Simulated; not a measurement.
# Si on Cu(110): change of the work function, part 3 of 4

Wanted: Δφ(θ) for Si/Cu(110), starting from the hollow site.

Plane-wave DFT, PBE, built-in PAW.

So far, work function, upper face (eV): step 2 (the clean slab) 4.43; step 3 (37 atoms, coverage 0.111 ML, cell 3x3) 4.57.

## (4) The covered slab, k-mesh 6×6×1, coverage 0.25 ML

System of this step: Si/Cu(110). The cell holds 17 atoms: 16 Cu and 1 Si. Its edges and angles: a = 7.220 Å, b = 5.105 Å, c = 22.969 Å, α = 90.0°, β = 90.0°, γ = 90.0°. Vacuum lies along c.

Another coverage, to see how the dipoles act on each other as their distance changes.

File input.yaml:

```yaml
crystal:
  lattice:
    - [7.22, 0.0, 0.0]
    - [0.0, 5.1053109602, 0.0]
    - [0.0, 0.0, 22.9686979093]
  atoms:
    - { symbol: Cu, position: [0.25, 0.25, 0.3918376233] }
    - { symbol: Cu, position: [0.0, 0.0, 0.4474057599] }
    - { symbol: Cu, position: [0.25, 0.25, 0.5062844973] }
    - { symbol: Cu, position: [0.0, 0.0, 0.557064266] }
    - { symbol: Cu, position: [0.25, 0.75, 0.3918376233] }
    - { symbol: Cu, position: [0.0, 0.5, 0.4474057599] }
    - { symbol: Cu, position: [0.25, 0.75, 0.5062844973] }
    - { symbol: Cu, position: [0.0, 0.5, 0.557064266] }
    - { symbol: Cu, position: [0.75, 0.25, 0.3918376233] }
    - { symbol: Cu, position: [0.5, 0.0, 0.4474057599] }
    - { symbol: Cu, position: [0.75, 0.25, 0.5062844973] }
    - { symbol: Cu, position: [0.5, 0.0, 0.557064266] }
    - { symbol: Cu, position: [0.75, 0.75, 0.3918376233] }
    - { symbol: Cu, position: [0.5, 0.5, 0.4474057599] }
    - { symbol: Cu, position: [0.75, 0.75, 0.5062844973] }
    - { symbol: Cu, position: [0.5, 0.5, 0.557064266] }
    - { symbol: Si, position: [0.25, 0.25, 0.6081623767] }
kpoints:
  mp_grid: { grid: [6, 6, 1] }
hamiltonian:
  xc: pbe
scf:
  occupations: { method: fermi_dirac, width: 0.1 }
  convergence: { dr2_threshold: 1.0e-08 }
efield:
  axis: 3
  dipole_correction: true
  ramp_position: 0.97
  ramp_width: 0.06
relax:
  f_tol: 0.02
  max_steps: 60
  constraints: [{ sites: [0, 1, 4, 5, 8, 9, 12, 13] }]
output:
  dos: { projected: true, e_range: [-8, 4] }
  write_potential: true
  write_density: true
  volumetric_format: npy
  elf: true
```

The run is started by

```console
$ dft run input.yaml --threads 4 --pin off --max-ram 16384MiB --backend cpu --events-out ev --progress --plain --runs-dir out
```

Numbers of over 12 decimals in the logs are rounded to 6 here.

The program printed:

```text
[...]
Crystal: 17 atoms, lattice volume = 846.634 Å³
Basis set: ecut = 420 eV, 16513 PW (Γ), exchange–correlation on 100×72×320 points (8 copies of the dense FFT grid, shifted against one another)
Bands: 185, of which v1, the nominal top of the filled ones, is band 154 counted from 1 (153 counted from 0)
Symmetry: 4 space group operations
[...]
k-points: 16 of 36
[...]
SCF iter   1: F=—  HF=-106631.448097 eV  |F-HF|=—  |Δ(HF+E_count)|=         —  Δρ=2.31e-3  dr2=1.59e-1  ethr=1.77e-3  p=-0.091 e·Å  D=-1.95e-2 V/Å  ΔV_dip=0.45 eV  dr2_dipole=6.63e-3  V_vac-E_F(+/−)=4.67/4.23 eV  ⟨swp⟩=10.4  Hψ=14812  notcnv=0  defer=130
[...]
SCF iter  13: F=-106631.453677 eV  HF=-106631.453677 eV  |F-HF|=2.70e-8  |Δ(HF+E_count)|=   1.25e-7  Δρ=7.32e-7  dr2=3.59e-9  ethr=3.25e-12  p=-0.088 e·Å  D=-1.87e-2 V/Å  ΔV_dip=0.43 eV  dr2_dipole=1.25e-10  V_vac-E_F(+/−)=4.73/4.30 eV  ⟨swp⟩=17.1  Hψ=22647  notcnv=0
SCF 1 converged in 13 iterations: F = -106631.453677 eV  dr2 = 3.59e-9
[...]
relax step   1: F+E_penalty+E_count = -106631.45367732 eV  Δ(F+E_penalty+E_count) = +0.000e0 eV  max|allowed force component| = 8.285e-1 eV/Å  Δτ_max = 0.0000 Å  (13 SCF iters, accepted)
[...]
SCF iter  11: F=-106631.562986 eV  HF=-106631.562986 eV  |F-HF|=2.17e-8  |Δ(HF+E_count)|=   7.42e-8  Δρ=5.33e-7  dr2=2.39e-9  ethr=3.25e-12  p=-0.092 e·Å  D=-1.96e-2 V/Å  ΔV_dip=0.45 eV  dr2_dipole=3.40e-11  V_vac-E_F(+/−)=4.71/4.26 eV  ⟨swp⟩=14.2  Hψ=21434  notcnv=0
SCF 2 converged in 11 iterations: F = -106631.562986 eV  dr2 = 2.39e-9
relax step   2: F+E_penalty+E_count = -106631.56298618 eV  Δ(F+E_penalty+E_count) = -1.093e-1 eV  max|allowed force component| = 7.012e-1 eV/Å  Δτ_max = 0.0710 Å  (11 SCF iters, accepted)
SCF iter   1: F=—  HF=-106631.734966 eV  |F-HF|=—  |Δ(HF+E_count)|=         —  Δρ=5.92e-3  dr2=1.60e-1  ethr=4.36e-4  p=-0.092 e·Å  D=-1.96e-2 V/Å  ΔV_dip=0.45 eV  dr2_dipole=1.42e-3  V_vac-E_F(+/−)=4.71/4.26 eV  ⟨swp⟩=5.8  Hψ=9706  notcnv=0  defer=234
[...]
SCF iter  13: F=-106631.671580 eV  HF=-106631.671580 eV  |F-HF|=1.13e-8  |Δ(HF+E_count)|=   8.13e-8  Δρ=8.91e-7  dr2=5.21e-9  ethr=3.25e-12  p=-0.102 e·Å  D=-2.19e-2 V/Å  ΔV_dip=0.50 eV  dr2_dipole=1.74e-10  V_vac-E_F(+/−)=4.71/4.20 eV  ⟨swp⟩=7.9  Hψ=18994  notcnv=0
SCF 3 converged in 13 iterations: F = -106631.671580 eV  dr2 = 5.21e-9
[...]
relax step   3: F+E_penalty+E_count = -106631.67157994 eV  Δ(F+E_penalty+E_count) = -1.086e-1 eV  max|allowed force component| = 3.693e-1 eV/Å  Δτ_max = 0.1944 Å  (13 SCF iters, accepted)
[...]
relax step   4: F+E_penalty+E_count = -106631.68215006 eV  Δ(F+E_penalty+E_count) = -1.057e-2 eV  max|allowed force component| = 3.329e-2 eV/Å  Δτ_max = 0.0461 Å  (10 SCF iters, accepted)
SCF iter   1: F=—  HF=-106631.682936 eV  |F-HF|=—  |Δ(HF+E_count)|=         —  Δρ=2.58e-4  dr2=2.67e-4  ethr=1.48e-6  p=-0.101 e·Å  D=-2.16e-2 V/Å  ΔV_dip=0.50 eV  dr2_dipole=1.15e-6  V_vac-E_F(+/−)=4.71/4.21 eV  ⟨swp⟩=2.7  Hψ=5215  notcnv=0  defer=190
[...]
SCF iter   7: F=-106631.682459 eV  HF=-106631.682459 eV  |F-HF|=8.27e-8  |Δ(HF+E_count)|=   1.29e-7  Δρ=1.20e-6  dr2=8.54e-9  ethr=3.25e-12  p=-0.101 e·Å  D=-2.15e-2 V/Å  ΔV_dip=0.49 eV  dr2_dipole=5.91e-11  V_vac-E_F(+/−)=4.71/4.21 eV  ⟨swp⟩=12.5  Hψ=21584  notcnv=0
SCF 5 converged in 7 iterations: F = -106631.682459 eV  dr2 = 8.54e-9
relax step   5: F+E_penalty+E_count = -106631.68245935 eV  Δ(F+E_penalty+E_count) = -3.093e-4 eV  max|allowed force component| = 9.581e-4 eV/Å  Δτ_max = 0.0054 Å  (7 SCF iters, accepted)
[...]
the band table was solved once a step of the walk had ended and its energy, with any forces and stress, was formed, with the checks that follow a solve (12495 applications of the Hamiltonian). They found nothing against the state; the energy, forces and stress were not computed again (output.eigenvalues in the input reference)
[...]
SCF converged after 7 iterations
Free energy (F): -106631.682459 eV
[...]
Internal energy: -106631.463284 eV  (E = F + TS)
E sigma→0 (E₀):  -106631.572872 eV
Entropy (-TS):   -0.219176 eV (-12.893 meV/atom)
Fermi energy:    0.562413 eV
Dipole field:    D = -0.021494 V/Å  (p = -0.100568 e·Å, saw-weighted, corrected)
Work function:   Φ+ = 4.7057 eV   Φ− = 4.2121 eV
[...]
--- Forces (eV/Å), atoms counted from 1 ---
  atom   1  Cu     0.00000000     0.00000000     0.06637267
  atom   2  Cu    -0.16146383    -0.15240535    -0.37215076
  atom   3  Cu     0.00000000    -0.00000000    -0.00088112
  atom   4  Cu    -0.00075818     0.00052896     0.00013418
  atom   5  Cu     0.00000000     0.00000000     0.55522520
  atom   6  Cu    -0.16146383     0.15240535    -0.37215076
  atom   7  Cu     0.00000000     0.00000000     0.00095807
  atom   8  Cu    -0.00075818    -0.00052896     0.00013418
  atom   9  Cu     0.00000000     0.00000000     0.46752608
  atom  10  Cu     0.16146383    -0.15240535    -0.37215076
  atom  11  Cu     0.00000000    -0.00000000    -0.00051795
  atom  12  Cu     0.00075818     0.00052896     0.00013418
  atom  13  Cu     0.00000000     0.00000000     0.39977737
  atom  14  Cu     0.16146383     0.15240535    -0.37215076
  atom  15  Cu     0.00000000    -0.00000000    -0.00054537
  atom  16  Cu     0.00075818    -0.00052896     0.00013418
  atom  17  Si     0.00000000     0.00000000     0.00016110
  max |Σ_I F_I| component: 9.73e-6 eV/Å
--- Band table (eV; the first three rows and the last of 16) ---
  k-point 0: bands = [... 150 lower, -0.5286, 0.1893, 0.2110, 0.4703, 0.7086, 0.7601, 1.2700, 1.3181, ... 27 higher]
  k-point 1: bands = [... 150 lower, -0.3253, -0.2898, -0.2135, 0.2933, 0.3598, 0.7860, 1.1368, 1.8223, ... 27 higher]
  k-point 2: bands = [... 150 lower, -0.6401, -0.3107, -0.2876, 0.2075, 0.3132, 0.6506, 1.3779, 1.3968, ... 27 higher]
  k-point 15: bands = [... 150 lower, -0.7351, -0.4813, -0.1986, 0.7539, 0.9851, 1.7778, 1.8677, 2.0804, ... 27 higher]
--- Relaxed structure (5 steps of the walk, 5 accepted, 0 SCFs on fresh bases) ---
  F+E_penalty+E_count = -106631.68245935 eV   max|allowed force component| = 9.581e-4 eV/Å
  atoms:
    - { symbol: Cu, position: [0.25, 0.250000, 0.391838] }
    - { symbol: Cu, position: [0.0, 0.0, 0.4474057599] }
    - { symbol: Cu, position: [0.25, 0.250000, 0.497272] }
    - { symbol: Cu, position: [-0.000142133, 0.00171091, 0.559279] }
    - { symbol: Cu, position: [0.25, 0.750000, 0.391838] }
    - { symbol: Cu, position: [0.0, 0.500000, 0.4474057599] }
    - { symbol: Cu, position: [0.25, 0.750000, 0.506875] }
    - { symbol: Cu, position: [-0.000142133, 0.498289, 0.559279] }
    - { symbol: Cu, position: [0.750000, 0.250000, 0.391838] }
    - { symbol: Cu, position: [0.5, 0.0, 0.4474057599] }
    - { symbol: Cu, position: [0.750000, 0.250000, 0.505329] }
    - { symbol: Cu, position: [0.500142, 0.00171091, 0.559279] }
    - { symbol: Cu, position: [0.750000, 0.750000, 0.391838] }
    - { symbol: Cu, position: [0.5, 0.500000, 0.4474057599] }
    - { symbol: Cu, position: [0.750000, 0.750000, 0.506538] }
    - { symbol: Cu, position: [0.500142, 0.498289, 0.559279] }
    - { symbol: Si, position: [0.25, 0.250000, 0.598364] }
```

Wall time 9 min (4 threads of Arm Neoverse V1, shared host); peak memory 4.4 GiB; 36 min of CPU time.

The steps of the relaxation:

```
step  energy less that of the first step (eV)  largest force component (eV/Å)
   1                                   0.0000                          0.8285
   2                                  -0.1093                          0.7012
   3                                  -0.2179                          0.3693
   4                                  -0.2285                          0.0333
   5                                  -0.2288                          0.0010
```

The run keeps the 4 symmetry operations that it works with, so distortions that break them were not tested.

The atoms that moved most (Å):

| atom | dx | dy | dz | length |
| --- | --- | --- | --- | --- |
| Si17 | 0.000 | 0.000 | -0.225 | 0.225 |
| Cu3 | 0.000 | 0.000 | -0.207 | 0.207 |
| Cu16 | 0.001 | -0.009 | 0.051 | 0.052 |
| Cu8 | -0.001 | -0.009 | 0.051 | 0.052 |
| Cu12 | 0.001 | 0.009 | 0.051 | 0.052 |
| Cu4 | -0.001 | 0.009 | 0.051 | 0.052 |
| Cu11 | 0.000 | 0.000 | -0.022 | 0.022 |
| Cu7 | 0.000 | 0.000 | 0.014 | 0.014 |

The relaxed structure:

```xyz
17
Lattice="7.2200 0.0000 0.0000 0.0000 5.1053 0.0000 0.0000 0.0000 22.9687" Properties=species:S:1:pos:R:3
Cu    1.8050    1.2763    9.0000
Cu    0.0000    0.0000   10.2763
Cu    1.8050    1.2763   11.4217
Cu   -0.0010    0.0087   12.8459
Cu    1.8050    3.8290    9.0000
Cu    0.0000    2.5527   10.2763
Cu    1.8050    3.8290   11.6423
Cu   -0.0010    2.5439   12.8459
Cu    5.4150    1.2763    9.0000
Cu    3.6100    0.0000   10.2763
Cu    5.4150    1.2763   11.6067
Cu    3.6110    0.0087   12.8459
Cu    5.4150    3.8290    9.0000
Cu    3.6100    2.5527   10.2763
Cu    5.4150    3.8290   11.6345
Cu    3.6110    2.5439   12.8459
Si    1.8050    1.2763   13.7436
```

This step gave:

```yaml
energy_at_zero_smearing: -106631.5729 eV
work_function_upper_face: 4.706 eV
work_function_lower_face: 4.212 eV
dipole_along_the_normal: -0.1006 e·Å
step_between_the_vacuum_levels: 0.4937 eV
```

The density of states has structure finer than the step of the table below, so its rows give means over 0.25 eV, whole bins alone (the curve runs from -8 to 1.98 eV). Peaks (eV: height): -3.490: 54.2, -2.950: 74.7, -2.740: 80.6, -2.620: 75.9, -2.350: 76.3, -1.920: 84.9, -1.710: 99.1.

Density of states against energy, zero at the Fermi level; means over each step:

```
energy (eV)  density of states (states/eV a cell)
      -7.75                                     0
      -7.50                                  3.35
      -7.25                                  1.99
      -7.00                                  2.01
      -6.75                                  2.23
      -6.50                                  2.48
      -6.25                                  2.24
      -6.00                                  1.85
      -5.75                                  2.90
      -5.50                                  4.87
      -5.25                                  5.65
      -5.00                                  9.03
      -4.75                                  10.0
      -4.50                                  19.2
      -4.25                                  19.3
      -4.00                                  26.0
      -3.75                                  36.0
      -3.50                                  35.6
      -3.25                                  42.9
      -3.00                                  63.2
      -2.75                                  60.4
      -2.50                                  49.7
      -2.25                                  70.3
      -2.00                                  65.0
      -1.75                                  85.2
      -1.50                                  50.6
      -1.25                                  9.30
      -1.00                                  7.16
      -0.75                                  6.83
      -0.50                                  4.81
      -0.25                                  6.39
       0.00                                  6.76
       0.25                                  6.95
       0.50                                  6.04
       0.75                                  6.09
       1.00                                  5.52
       1.25                                  5.07
       1.50                                  7.99
       1.75                                  3.44
```

Projected DOS per atom over height of the atomic layer and energy from the Fermi level. Layers: Cu4 Cu4 Cu4 Cu4 Si from below.

Ten even steps from '0' (0.01 states/eV) to '9' (6.42 states/eV), each cell a mean:
```
00000
00001
00001
00001
00001
00001
00001
53211
95660
64560
55570
35440
14330
02310
01200
00100
00000
00000
00000
00000
00000
00000
```
Columns: height of the atomic layer (Å) from 9 to 13.7 (not evenly spaced); rows upwards: energy from the Fermi level (eV) from -7.96 to 1.95.

Valence density in the ca plane at fractional y = 0.250, with atoms of Cu and Si within 0.2 Å of it. It is the smooth field of the valence electrons, not physical close to the nuclei.

Ten steps, logarithmic in the rise over the least value, from '0' (0 e/Å³) to '9' (47 e/Å³), each cell a mean:
```
00000000000000000000000000000000000000000000
00000000000000000000000000000000000000000000
00000000013210001321000000000000000000000000
00000000157731014774100000000000000000000000
00000000279841026995100000000000000000000000
00000000157631014774100000000000000000000000
00000000023210001331000000000000000000000000
00000000000000000000000000000000000000000000
00000000000000000000000000000000000000000000
00000000000000000000010000000000000000000000
00000000000000000000011000000000000000000000
00000000011110011110011110000000000000000000
00000000135421124541111111000000000000000000
00000000269841137973111001000000000000000000
00000000269841137973111001000000000000000000
00000000135421114541111111000000000000000000
00000000001110011110011110000000000000000000
00000000000000000000011000000000000000000000
00000000000000000000010000000000000000000000
```
Columns run along c (16.0 Å, from fractional 0.23 to 0.93 of the cell), rows up along a (7.2 Å). Atoms in or near the plane, at fractional coordinates: Cu at (0.39, 0.25), Cu at (0.50, 0.25), Cu at (0.39, 0.75), Cu at (0.51, 0.75), Si at (0.60, 0.25).

ELF in the ca plane at fractional y = 0.250, with atoms of Cu and Si within 0.2 Å of it. It is the smooth field of the valence electrons, not physical close to the nuclei.

Values, 10 rows by 16 columns, each cell a mean:
```
0.00 0.02 0.09 0.17 0.25 0.24 0.20 0.25 0.25 0.18 0.05 0.01 0.00 0.00 0.00 0.00
0.00 0.03 0.11 0.23 0.23 0.21 0.27 0.22 0.19 0.06 0.01 0.00 0.00 0.00 0.00 0.00
0.00 0.04 0.11 0.45 0.34 0.19 0.59 0.20 0.15 0.03 0.00 0.00 0.00 0.00 0.00 0.00
0.00 0.03 0.10 0.17 0.21 0.23 0.20 0.23 0.21 0.09 0.02 0.00 0.00 0.00 0.00 0.00
0.00 0.02 0.08 0.19 0.26 0.23 0.21 0.24 0.28 0.24 0.07 0.01 0.00 0.00 0.00 0.00
0.00 0.02 0.08 0.18 0.26 0.25 0.20 0.28 0.54 0.61 0.27 0.03 0.00 0.00 0.00 0.00
0.00 0.02 0.10 0.22 0.23 0.22 0.26 0.39 0.61 0.84 0.53 0.08 0.00 0.00 0.00 0.00
0.00 0.03 0.10 0.45 0.35 0.22 0.57 0.40 0.41 0.82 0.62 0.10 0.00 0.00 0.00 0.00
0.00 0.02 0.09 0.17 0.22 0.23 0.20 0.38 0.68 0.82 0.47 0.06 0.00 0.00 0.00 0.00
0.00 0.01 0.08 0.20 0.26 0.24 0.21 0.25 0.43 0.50 0.20 0.02 0.00 0.00 0.00 0.00
```
Columns run along c (16.0 Å, from fractional 0.23 to 0.93 of the cell), rows up along a (7.2 Å). Atoms in or near the plane, at fractional coordinates: Cu at (0.39, 0.25), Cu at (0.50, 0.25), Cu at (0.39, 0.75), Cu at (0.51, 0.75), Si at (0.60, 0.25).

Electrostatic potential energy in the ca plane at fractional y = 0.250, with atoms of Cu and Si within 0.2 Å of it. With pseudopotentials it is smooth inside the atoms' cores, unlike the true potential.

Values in eV, 10 rows by 16 columns, each cell a mean:
```
  5   5   4   3   2   1   1   1   3   5   5   5   5   5   5   5
  5   5   3 -21 -15  -3 -29  -3   4   5   5   5   5   5   5   5
  5   5   2 -39 -30  -9 -49 -11   5   5   5   5   5   5   5   5
  5   5   3 -11  -7   0 -16  -1   4   5   5   5   5   5   5   5
  5   5   5   4   2   1   2   1   2   5   5   5   5   5   5   5
  5   5   4   3   2   1   1   1   0   3   5   5   5   5   5   5
  5   5   3 -21 -15  -8 -28  -4 -28  -8   4   5   5   5   5   5
  5   5   2 -39 -31 -19 -48 -11 -48 -19   4   5   5   5   5   5
  5   5   3 -11  -8  -3 -16  -2 -16  -3   4   5   5   5   5   5
  5   5   5   4   2   1   2   0   1   4   5   5   5   5   5   5
```
Columns run along c (16.0 Å, from fractional 0.23 to 0.93 of the cell; values clipped at the 3rd and 97th percentile), rows up along a (7.2 Å). Atoms in or near the plane, at fractional coordinates: Cu at (0.39, 0.25), Cu at (0.50, 0.25), Cu at (0.39, 0.75), Cu at (0.51, 0.75), Si at (0.60, 0.25).

The relaxation took 5 steps and lowered the energy by 0.23 eV; the largest force on the free atoms ends at 9.6e-4 eV/Å.

By hand: a sheet of dipoles makes a step −p/(ε₀A) in the electron's potential. With e/ε₀ = 180.95 V·Å, p = -0.1006 e·Å and A = 36.86 Å², that is −180.95 × (-0.1006) / 36.86 = +0.494 eV, and the two vacuum levels of the run differ by +0.494 eV.

The covered face has 4.71 eV, +0.27 eV against the clean one; the bare back face has moved by -0.21 eV, a measure of how thin the slab is.

## (5) The covered slab, k-mesh 6×6×1, coverage 0.5 ML

System of this step: Si/Cu(110). The cell holds 18 atoms: 16 Cu and 2 Si. Cell: a = 7.220 Å, b = 5.105 Å, c = 22.969 Å, α = 90.0°, β = 90.0°, γ = 90.0°. Vacuum lies along c.

Another coverage, to see how the dipoles act on each other as their distance changes.

Changes to input.yaml since step 4:

```diff
@@ -23,2 +23,3 @@
     - { symbol: Si, position: [0.25, 0.25, 0.6081623767] }
+    - { symbol: Si, position: [0.75, 0.25, 0.6081623767] }
 kpoints:
```

The program printed:

```text
[...]
Crystal: 18 atoms, lattice volume = 846.634 Å³
Basis set: ecut = 420 eV, 16513 PW (Γ), exchange–correlation on 100×72×320 points (8 copies of the dense FFT grid, shifted against one another)
Bands: 188, of which v1, the nominal top of the filled ones, is band 156 counted from 1 (155 counted from 0)
Symmetry: 8 space group operations
[...]
- { symbol: Cu, position: [0, 0.499917, 0.561346] }
[...]
- { symbol: Cu, position: [0.750000, 0.750000, 0.391838] }
    - { symbol: Cu, position: [0.5, 0.500000, 0.4474057599] }
    - { symbol: Cu, position: [0.750000, 0.750000, 0.508457] }
    - { symbol: Cu, position: [0.5, 0.499917, 0.561346] }
    - { symbol: Si, position: [0.25, 0.250000, 0.601173] }
    - { symbol: Si, position: [0.750000, 0.250000, 0.601173] }
[key lines of the parts left out:]
SCF converged after 12 iterations
Free energy (F): -107267.403845 eV
Fermi energy:    0.832695 eV
Dipole field:    D = -0.024233 V/Å  (p = -0.113383 e·Å, saw-weighted, corrected)
Work function:   Φ+ = 4.7323 eV   Φ− = 4.1757 eV
```

The job ended after 10 min (4 threads; peak memory 4.5 GiB).

Step by step:

```csv
step,energy less that of the first step (eV),largest force component (eV/Å)
1,0.0000,0.8937
2,-0.1406,0.6926
3,-0.3173,0.2049
4,-0.3239,0.1599
5,-0.3366,0.0060
```

The run keeps the 8 symmetry operations that it works with, so distortions that break them were not tested.

The atoms that moved most (Å):

```
atom     dx     dy      dz  length
 Cu3  0.000  0.000  -0.172   0.172
Cu11  0.000  0.000  -0.172   0.172
Si18  0.000  0.000  -0.161   0.161
Si17  0.000  0.000  -0.161   0.161
Cu12  0.000  0.000   0.098   0.098
Cu16  0.000  0.000   0.098   0.098
 Cu8  0.000  0.000   0.098   0.098
 Cu4  0.000  0.000   0.098   0.098
```

Final coordinates:

```
Cu Si
1.0
     7.22000    0.00000    0.00000
     0.00000    5.10531    0.00000
     0.00000    0.00000   22.96870
Cu Si
16 2
Direct
  0.25000 0.25000 0.39184
  0.00000 0.00000 0.44741
  0.25000 0.25000 0.49881
  0.00000 0.00008 0.56135
  0.25000 0.75000 0.39184
  0.00000 0.50000 0.44741
  0.25000 0.75000 0.50846
  0.00000 0.49992 0.56135
  0.75000 0.25000 0.39184
  0.50000 0.00000 0.44741
  0.75000 0.25000 0.49881
  0.50000 0.00008 0.56135
  0.75000 0.75000 0.39184
  0.50000 0.50000 0.44741
  0.75000 0.75000 0.50846
  0.50000 0.49992 0.56135
  0.25000 0.25000 0.60117
  0.75000 0.25000 0.60117
```

The relaxation took 5 steps and lowered the energy by 0.34 eV; the largest force on the free atoms ends at 0.0060 eV/Å.

The covered face has 4.73 eV, +0.30 eV against the clean one; the bare back face has moved by -0.25 eV, a measure of how thin the slab is.

[end of part 3 of 4]

[Logs are printed without paths, hosts, clocks, repeated set-up lines and the standing remarks that a program may print on its own settings, such as how far it seeks lower states.]

[Hosts, paths, dates, database ids (printed as entryN), source tags and the programs' standing remarks are cut or masked in the printed files.]

[Maps of the electrostatic potential energy from the program leave out the sawtooth potential of an applied field or a dipole correction, so their vacuum need not be flat; planar profiles and work functions include it.]
